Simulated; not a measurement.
# Time and memory for Cu₃₁O₁₆

```yaml
crystal:
  lattice:
    - [8.52, 0.0, 0.0]
    - [0.0, 8.52, 0.0]
    - [0.0, 0.0, 8.52]
  atoms:
    - { symbol: Cu, position: [0.125, 0.125, 0.625] }
    - { symbol: Cu, position: [0.125, 0.625, 0.125] }
    - { symbol: Cu, position: [0.125, 0.625, 0.625] }
    - { symbol: Cu, position: [0.625, 0.125, 0.125] }
    - { symbol: Cu, position: [0.625, 0.125, 0.625] }
    - { symbol: Cu, position: [0.625, 0.625, 0.125] }
    - { symbol: Cu, position: [0.625, 0.625, 0.625] }
    - { symbol: Cu, position: [0.1268550183, 0.3677700502, 0.3677700502] }
    - { symbol: Cu, position: [0.125, 0.3770910167, 0.8729089833] }
    - { symbol: Cu, position: [0.125, 0.8729089833, 0.3770910167] }
    - { symbol: Cu, position: [0.1231449817, 0.8822299498, 0.8822299498] }
    - { symbol: Cu, position: [0.6248158894, 0.3750333559, 0.3750333559] }
    - { symbol: Cu, position: [0.625, 0.3722345537, 0.8777654462] }
    - { symbol: Cu, position: [0.625, 0.8777654462, 0.3722345537] }
    - { symbol: Cu, position: [0.6251841106, 0.8749666441, 0.8749666441] }
    - { symbol: Cu, position: [0.3677700502, 0.3677700502, 0.1268550183] }
    - { symbol: Cu, position: [0.3750333559, 0.3750333559, 0.6248158894] }
    - { symbol: Cu, position: [0.3770910167, 0.8729089833, 0.125] }
    - { symbol: Cu, position: [0.3722345537, 0.8777654462, 0.625] }
    - { symbol: Cu, position: [0.8729089833, 0.3770910167, 0.125] }
    - { symbol: Cu, position: [0.8777654462, 0.3722345537, 0.625] }
    - { symbol: Cu, position: [0.8822299498, 0.8822299498, 0.1231449817] }
    - { symbol: Cu, position: [0.8749666441, 0.8749666441, 0.6251841106] }
    - { symbol: Cu, position: [0.3677700502, 0.1268550183, 0.3677700502] }
    - { symbol: Cu, position: [0.3770910167, 0.125, 0.8729089833] }
    - { symbol: Cu, position: [0.3750333559, 0.6248158894, 0.3750333559] }
    - { symbol: Cu, position: [0.3722345537, 0.625, 0.8777654462] }
    - { symbol: Cu, position: [0.8729089833, 0.125, 0.3770910167] }
    - { symbol: Cu, position: [0.8822299498, 0.1231449817, 0.8822299498] }
    - { symbol: Cu, position: [0.8777654462, 0.625, 0.3722345537] }
    - { symbol: Cu, position: [0.8749666441, 0.6251841106, 0.8749666441] }
    - { symbol: O, position: [0.0118502688, 0.0118502688, 0.0118502688], spin: 0.5 }
    - { symbol: O, position: [-0.0004141134, -0.0004141134, 0.4995280473] }
    - { symbol: O, position: [-0.0004141134, 0.4995280473, -0.0004141134] }
    - { symbol: O, position: [0.0035684695, 0.496455226, 0.496455226] }
    - { symbol: O, position: [0.4995280473, -0.0004141134, -0.0004141134] }
    - { symbol: O, position: [0.496455226, 0.0035684695, 0.496455226] }
    - { symbol: O, position: [0.496455226, 0.496455226, 0.0035684695] }
    - { symbol: O, position: [0.5003535339, 0.5003535339, 0.5003535339] }
    - { symbol: O, position: [0.2381497312, 0.2381497312, 0.2381497312], spin: 0.5 }
    - { symbol: O, position: [0.2504141134, 0.2504141134, 0.7504719527] }
    - { symbol: O, position: [0.2504141134, 0.7504719527, 0.2504141134] }
    - { symbol: O, position: [0.2464315305, 0.753544774, 0.753544774] }
    - { symbol: O, position: [0.7504719527, 0.2504141134, 0.2504141134] }
    - { symbol: O, position: [0.753544774, 0.2464315305, 0.753544774] }
    - { symbol: O, position: [0.753544774, 0.753544774, 0.2464315305] }
    - { symbol: O, position: [0.7496464661, 0.7496464661, 0.7496464661] }
magnetization:
  spin_polarized: true
kpoints:
  mp_grid: { grid: [2, 2, 2] }
scf:
  occupations: { method: fermi_dirac, width: 0.01 }
hamiltonian:
  xc: r2scan
  pseudopotentials: { kind: paw }
output:
  forces: true
  stress: true
  populations: true
  efg:
    quadrupole_moments_barn: { Cu: -0.22, O: -0.02558 }
    contact_densities: true
```

```sh
dft run input.yaml --threads 4 --pin off --max-ram 10240MiB --backend cpu --events-out ev --progress --plain --runs-dir out
```

It runs on 4 threads of Arm Neoverse V1 (aarch64; 8 cores open to the job, memory cap 10.0 GiB, no GPU), a shared host with a load of 0.8 a core.

Problem. How much time and memory should be set aside?

Solution. About 6.3 min of wall time (25 min of CPU time) and 6.6 GiB. The run holds 685 valence electrons in 412 bands, about 15659 plane waves a k-point and 4 irreducible k-points, and took 36 SCF iterations. Times on a shared host vary by tens of per cent.
